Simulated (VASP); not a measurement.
# LiH: convergence, RPA pressure from two volumes

LiH, Fm-3m (no. 225), 2 atoms in the cell. PBE, RPA total energies; PAW potentials Li_sv_GW, H_GW (PBE set). VASP 6.6.1.

Wanted: pressure from correlation alone within 0.3 GPa.

Long-wave limit: k.p perturbation theory (LOPTICS); k mesh of the exchange step: 6 × 6 × 6; Volumes (share of the given one): 0.97, 1.03.

## k mesh of the correlation step

| k mesh of the correlation step | Pressure from correlation alone (GPa) | Time (s) |
|---|---|---|
| 2x2x2 | -33.48 | 19 |
| 3x3x3 | -3.21 | 24 |
| 4x4x4 | -3.57 | 49 |
| 5x5x5 | -3.31 | 119 |
| 6x6x6 (reference) | -3.37 | 206 |

## Question

The rows run from the loosest to the tightest. For each series: choose the loosest value from which every tighter one stays within the tolerance.

## Answer

- k mesh of the correlation step: 3x3x3

## The input

INCAR.step1:
```
SYSTEM = LiH
ALGO = Normal
EDIFF = 1E-8
ENCUT = 450
GGA = PE
ISMEAR = 0
KPAR = 4
LASPH = .True.
LCHARG = .False.
LREAL = .False.
LWAVE = .True.
PREC = Accurate
SIGMA = 0.05
```

INCAR.step2:
```
SYSTEM = LiH
AEXX = 1.0
AGGAC = 0.0
ALDAC = 0.0
ALGO = Eigenval
EDIFF = 1E-8
ENCUT = 450
GGA = PE
HFRCUT = -1
ISMEAR = 0
KPAR = 4
LASPH = .True.
LCHARG = .False.
LHFCALC = .True.
LREAL = .False.
LWAVE = .False.
NELM = 1
PREC = Accurate
PRECFOCK = Fast
SIGMA = 0.05
```

INCAR.step3:
```
SYSTEM = LiH
ALGO = ACFDT
EDIFF = 1E-8
ENCUT = 450
GGA = PE
ISMEAR = 0
LASPH = .True.
LCHARG = .False.
LOPTICS = .True.
LREAL = .False.
LWAVE = .False.
NOMEGA = 12
PREC = Accurate
PRECFOCK = Fast
SIGMA = 0.05
```

KPOINTS.step1:
```
k-points
0
Gamma
  6 6 6
```

KPOINTS.step3:
```
Automatic mesh
0
Gamma
  3 3 3
  0 0 0
```

POSCAR.step1:
```
LiH
1.0
    0.0000000000      2.0161753610      2.0161753610
    2.0161753610      0.0000000000      2.0161753610
    2.0161753610      2.0161753610      0.0000000000
Li H
1 1
Direct
    0.0000000000      0.0000000000      0.0000000000
    0.5000000000      0.5000000000      0.5000000000
```

POSCAR.step4:
```
LiH
1.0
    0.0000000000      2.0569171532      2.0569171532
    2.0569171532      0.0000000000      2.0569171532
    2.0569171532      2.0569171532      0.0000000000
Li H
1 1
Direct
    0.0000000000      0.0000000000      0.0000000000
    0.5000000000      0.5000000000      0.5000000000
```

Commands (each step's output is kept before the next begins):
```
cat potpaw_PBE.64/Li_sv_GW/POTCAR potpaw_PBE.64/H_GW/POTCAR > POTCAR
cp INCAR.step1 INCAR
cp KPOINTS.step1 KPOINTS
cp POSCAR.step1 POSCAR
mpirun -np 4 vasp_std > vasp.out
cp INCAR.step2 INCAR
mpirun -np 4 vasp_std > vasp.out
rm WAVECAR CHG
cp INCAR.step3 INCAR
cp KPOINTS.step3 KPOINTS
mpirun -np 4 vasp_std > vasp.out
rm WAVECAR CHG
cp INCAR.step1 INCAR
cp KPOINTS.step1 KPOINTS
cp POSCAR.step4 POSCAR
mpirun -np 4 vasp_std > vasp.out
cp INCAR.step2 INCAR
mpirun -np 4 vasp_std > vasp.out
rm WAVECAR CHG
cp INCAR.step3 INCAR
cp KPOINTS.step3 KPOINTS
mpirun -np 4 vasp_std > vasp.out
```

The chosen input took VASP 6.6.1 24 s on 4 cores (Intel Xeon Platinum 8488C (Sapphire Rapids)), a shared host.
